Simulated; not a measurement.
# B₃N₂Cl: competing structures

Method: DFT PBE, scalar-relativistic, plane waves, PAW. All cells share a 420 eV cutoff and Γ-centred k meshes spaced at most about 0.3 Å⁻¹ (about 0.25 or finer for metals, 2π included). Spin is collinear in cells that carry moments; the others ran without spin or lost their moments.

Energies over the elements count from the elements' standard structures at the same level (Cl₂, N₂ as molecules), with no fitted energy shifts.

Temperature and zero-point effects are left out. The comparison covers the computed candidates alone. For metals, differences of a few meV/atom aren't resolved. No dispersion correction is applied, so the spacing and binding between layers, chains or molecules are poorly described (P4/mmm, P4mm, P6/mmm at 15.9 Å³/atom, R-3m, P6/mmm at 15.8 Å³/atom), and this can change margins and order among such cells. The magnetic state reached may not be the lowest.

Invented guesses were relaxed alike, and ends that match in structure, energy and magnetic state were merged. ΔE counts from the first row. Coordination counts B or N atoms around Cl (for each partner element, those within 1.25 times its shortest distance or 1.15 times the sum of covalent radii, where it is the nearest in units of that sum or under 1.3; a plus sign parts groups by distance over the sum of covalent radii; the shortest distance is added where it exceeds 1.18 times the sum of covalent radii). The ends were matched against large subsets of the Crystallography Open Database and the Materials Project, so a missing match doesn't prove that a structure is unreported.

| # | reached from | type and space group | atoms | Å³/atom | coordination | ΔE (meV/atom) | gap on mesh (eV) | moments | in databases |
| --- | --- | --- | --- | --- | --- | --- | --- | --- | --- |
| 1 | CsLi2I3 type (P-4m2) | P-4m2 (No. 115) | 6 | 7.9 | Cl 8 from 2.5 Å | 0 | 0.00 | none | no match |
| 2 | Al3Ni2Pt type (P4/mmm) | P4/mmm (No. 123) | 6 | 12.0 | Cl 2+8 from 4.3 Å | 837 | 0.00 | none | no match |
| 3 | random cell | P4mm (No. 99) | 6 | 11.3 | Cl 4 | 933 | 0.00 | none | no match |
| 4 | random cell | P6/mmm (No. 191) | 6 | 15.9 | Cl 2 | 940 | 0.00 | none | no match |
| 5 | Y2NiRu3 type (R-3m) | R-3m (No. 166) | 6 | 10.9 | Cl 6 from 3.0 Å | 1205 | 0.00 | none | no match |
| 6 | LaZn2Ni3 type (P6/mmm) | P6/mmm (No. 191) | 6 | 7.7 | Cl 12 from 2.6 Å | 1266 | 0.00 | none | no match |
| 7 | random cell | P6/mmm (No. 191) | 6 | 15.8 | Cl 2 | 2795 | 0.00 | parallel, 0.8 μB | no match |

The lowest: Space group P-4m2 (No. 115), tetragonal, a = 2.633 Å, c = 6.873 Å. B on a site of symmetry 2mm is surrounded by 2 N at 1.56 Å and 4 Cl at 2.51 Å; B on a site of symmetry -4m2 is surrounded by 4 N at 1.60 Å; N is surrounded by 4 B at 1.56–1.60 Å, 8 N at 2.60–2.63 Å and 2 Cl at 2.85 Å; Cl has 8 B at 2.51 Å, 4 Cl at 2.63 Å and 4 N at 2.85 Å. Its energy over the elements is +0.23 eV/atom. It can't be a ground state, since the elements alone are lower. An observed structure of this formula, if there is one, may be missing.

```
B N Cl
1.0
     2.63252    0.00000    0.00000
     0.00000    2.63252    0.00000
     0.00000    0.00000    6.87251
B N Cl
3 2 1
Direct
  0.00000 0.00000 0.25401
  0.00000 0.00000 0.74599
  0.50000 0.50000 0.00000
  0.50000 0.00000 0.13200
  0.00000 0.50000 0.86801
  0.50000 0.50000 0.50000
```

The second: Space group P4/mmm (No. 123), tetragonal, a = 2.395 Å, c = 12.518 Å. B on a site of symmetry 4mm has 4 N at 1.71 Å and 1 B at 1.75 Å; B on a site of symmetry 4/mmm is surrounded by 2 B at 1.75 Å; N has 4 B at 1.71 Å; around Cl lie 4 Cl at 2.39 Å. Counting B or N atoms around Cl, the first has Cl 8 from 2.5 Å and the second has Cl 2+8 from 4.3 Å. The second holds B–B units of three or more atoms (shortest 1.75 Å); in the first the shortest B–B distance is 2.55 Å. Cells relaxed within their symmetry can be saddle points.

```yaml
crystal:
  lattice:
    - [2.39493, 0.00000, 0.00000]
    - [0.00000, 2.39493, 0.00000]
    - [0.00000, 0.00000, 12.51753]
  atoms:
    - { symbol: B, position: [0.50000, 0.50000, 0.36005] }
    - { symbol: B, position: [0.50000, 0.50000, 0.50000] }
    - { symbol: B, position: [0.50000, 0.50000, 0.63995] }
    - { symbol: N, position: [0.00000, 0.00000, 0.34251] }
    - { symbol: N, position: [0.00000, 0.00000, 0.65749] }
    - { symbol: Cl, position: [0.00000, 0.00000, 0.00000] }
```

Some types were kept out of the candidates beforehand, so the set may lack a known form.
